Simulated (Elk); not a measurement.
A metal with nuclear charge 12.72 (Mg–Al)

The nuclei carry fractional charges, and the cell as many electrons: an alchemical model of alloying.

Elk 11.2.3 (with local patches), all-electron APW+lo, PBEsol, scalar-relativistic bands, R·Kmax = 7.5, lmax = 8, energies extrapolated to zero smearing, Fermi–Dirac smearing of 0.054 eV, spheres of 2.53 bohr, meshes bcc 17×17×17, fcc 16×16×16, hcp 15×15×8; all structures at 17.19 Å³/atom, hcp at c/a = 1.62. For eight real non-magnetic metals such differences agreed with a second LAPW code within 2 meV/atom on the same meshes, but the meshes themselves leave up to 10 meV/atom. N(EF) comes from the interpolated density of states. The volume was set, not relaxed.

```csv
structure,"E − E(bcc, no spin) (meV/atom)","N(EF), interpolated DOS (states/eV/atom)"
bcc,0.0,0.38
fcc,-80.4,?
hcp,?,0.39
```

(1) Fill in "E − E(bcc, no spin) (meV/atom)" for the row "hcp".

(2) What belongs in the row "fcc", column "N(EF), interpolated DOS (states/eV/atom)"?

Results:

(1) -54.5.

(2) 0.46.

Cost: 3 timed runs behind this took 13 to 32 s of wall time each, on one thread of Arm Neoverse N1. Launch command: `OMP_NUM_THREADS=1 elk`. The hosts were shared, so the times are rough.
